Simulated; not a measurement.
**ReO3-type CrF3**

Method: PBE+U (U_eff = 3.7 eV on Cr 3d), scalar-relativistic; collinear spin; PAW, 420 eV, 6×6×3 k-mesh, Gaussian smearing of 0.05 eV; PAW files: the program's generated set soft_2.

```xyz
8
Lattice="3.8589 0.0000 3.8589 0.0000 3.8589 3.8589 0.0000 0.0000 7.7178" Properties=species:S:1:pos:R:3 pbc="T T T"
Cr    0.0000    0.0000    0.0000
F     1.9294    0.0000    7.7178
F     0.0000    0.0000    1.9294
F     0.0000    1.9294    7.7178
Cr    0.0000    0.0000    3.8589
F     1.9294    0.0000    3.8589
F     0.0000    0.0000    5.7883
F     0.0000    1.9294    3.8589
```

The structure was built from a prototype; whether the compound forms in it isn't claimed. The ideal cubic cell shuts out tilts of the octahedra, which such structures often take.

Magnetic state: antiferromagnetic, site spin moments Cr 2.42, -2.42 μB.

At this volume the pressure is -0.05 GPa.

Elastic constants come from the stress of slightly strained cells with relaxed atoms, in GPa, Voigt order xx, yy, zz, yz, xz, xy in the Cartesian frame of the vectors above.

```
277  21  21   0   0   0
 21 277  21   0   0   0
 21  21 277   0   0   0
  0   0   0  26   0   0
  0   0   0   0  26   0
  0   0   0   0   0  26
```

Task: Is the crystal mechanically stable, and what are its polycrystalline moduli?

Result: Stable against homogeneous strain: the smallest eigenvalue of the tensor is 26 GPa. Hill averages: K = 106 GPa, G = 53 GPa, E = 136 GPa, ν = 0.29.

For a cubic crystal three numbers say it all: C11 = 277.1, C12 = 20.7, C44 = 26.3 GPa. K = (C11 + 2C12)/3 = 106.2 GPa. The two shear moduli are C44 and C′ = (C11 − C12)/2 = 128.2 GPa, so Zener's ratio C44/C′ is 0.20: the crystal is stiffest along ⟨100⟩ and softest along ⟨111⟩. The Cauchy pressure C12 − C44 is -5.6 GPa; pair forces would make it zero if every atom sat on a centre of inversion, as here.

The equation of state, an independent route, gives B0 = 107 GPa, against 106 GPa here.

Cost: 27 s on 2 threads of Intel(R) Xeon(R) Platinum 8375C CPU @ 2.90GHz (Ice Lake), with other jobs on the host, peak memory 0.72 GiB.

Open d and f shells can converge to several self-consistent states; this is the one that the run reached. Site moments are of spin, integrated over atomic spheres.
